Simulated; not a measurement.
# What relativity does to LiHg (CsCl type)

```xyz
2
Lattice="3.3387 0.0000 0.0000 0.0000 3.3387 0.0000 0.0000 0.0000 3.3387" Properties=species:S:1:pos:R:3 pbc="T T T"
Li    0.0000    0.0000    0.0000
Hg    1.6694    1.6694    1.6694
```

The cell comes from a relaxation on PAW files under the same functional, begun from a prototype that needn't be the stable phase.

All-electron LAPW under PBE, with a Γ-centred 12×12×12 k mesh, Fermi–Dirac smearing of 0.05 eV, no spin polarisation. The basis error target is 0.5 meV/atom. The same cell is solved at each level of relativity (Schrödinger's equation, the scalar-relativistic one, Dirac's), and each level may then relax the cell.

The elements are taken as Hg alpha-Hg, Li bcc, each relaxed on PAW files under the same functional and computed by the same method as the compound; zero-point and thermal terms are left out. Formation energies keep the scalar-relativistic cells of compound and elements, so at the other levels neither side is at rest.

```csv
level,P at the cell (GPa),gap (eV),ΔE(formation) at the fixed cells (eV/atom),relaxed V (Å³/atom)
scalar-relativistic,-0.01,0.00,-0.385,18.61
non-relativistic,?,0.00,-0.312,20.73
with spin–orbit coupling,-0.69,0.00,?,18.22
```

Task: Give the missing entry: row "non-relativistic", column "P at the cell (GPa)".

Result: 4.24.

Task: Fill in "ΔE(formation) at the fixed cells (eV/atom)" for the row "with spin–orbit coupling".

Result: -0.423.

Task: Does scalar relativity shrink or swell this crystal?

Result: It shrinks it by 10.2 % in volume against the non-relativistic cell.

Task: How do the Löwdin populations move when relativity is switched off?

Result: Li 2s 0.99 → 1.07, Hg 6s 1.59 → 1.37 electrons an atom. The projections hold only the shells that the free atoms fill, so charge of other character is partly counted to these shells and partly left out.

Time and hardware: 6 timed runs behind this (inputs of 2 atoms) took 18 s to 7 min of wall time each (median 38 s), on one thread of Arm Neoverse V1. Launch command: `dft run input.yaml --threads 1 --pin off --max-ram 2048MiB --backend cpu --events-out ev --progress --plain --runs-dir out`. The hosts were shared, so the times are rough. The program was a development build.
